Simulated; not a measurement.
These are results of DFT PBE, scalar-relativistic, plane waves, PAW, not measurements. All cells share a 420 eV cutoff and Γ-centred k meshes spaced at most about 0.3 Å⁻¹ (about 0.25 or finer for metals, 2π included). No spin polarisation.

These are static total energies at zero pressure.

Question: Order these relaxed structures of HfGe3W2 by energy, lowest first, with the energy over the lowest of them.
A.

```
Hf Ge W
1.0
     5.34208    0.00000    0.00000
    -2.67104    4.62638    0.00000
     0.00000    0.00000    4.24699
Hf Ge W
1 3 2
Cartesian
  0.0000 0.0000 0.0000
  2.6710 0.0000 2.1235
  1.3355 2.3132 2.1235
  -1.3355 2.3132 2.1235
  0.0000 3.0843 0.0000
  2.6710 1.5421 0.0000
```

B.

```
Hf Ge W
1.0
     2.55016   -7.66032    0.00000
     2.55016    7.66032    0.00000
     0.00000    0.00000    2.78788
Hf Ge W
1 3 2
Direct
  0.00000 0.00000 0.50000
  0.16534 0.83466 0.00000
  0.83466 0.16534 0.00000
  0.50000 0.50000 0.00000
  0.66493 0.33507 0.00000
  0.33507 0.66493 0.00000
```

C.

```
Hf Ge W
1.0
     3.67852    0.00000    0.00000
     0.00000    3.67852    0.00000
     0.00000    0.00000    9.94839
Hf Ge W
1 3 2
Direct
  0.00000 0.00000 0.50000
  0.50000 0.50000 0.74570
  0.50000 0.50000 0.25430
  0.50000 0.50000 0.00000
  0.00000 0.00000 0.00000
  0.50000 0.50000 0.50000
```

Answer: A (0 meV/atom), B (229 meV/atom), C (879 meV/atom). Forms: A P6/mmm; B Cmmm; C P4/mmm. Counting Ge atoms around Hf and W (those within 1.25 times the shortest such distance or 1.15 times the sum of covalent radii, 1.27 where that leaves under three; the shortest distance is added where it exceeds 1.18 times the sum of covalent radii; a slash parts the counts of unlike sites): A has Hf 12, W 6; B has Hf 8, W 4; C has Hf 8 from 3.6 Å, W 2/4. C holds Ge–Ge units of three or more atoms (shortest 2.53 Å) (bonds between like non-metal atoms; other contacts aren't counted). All come from invented guesses. The lowest form computed isn't among them: it has space group Cmmm (No. 65), 17.6 Å³/atom and lies 39 meV/atom below the best shown. Even the lowest of the cells shown lies +0.28 eV/atom against the elements.

These runs have no spin–orbit coupling, which can matter for Hf and W. Cells relaxed within their symmetry can be saddle points. Some candidate types were left out of the draw beforehand, so a known form may be missing.
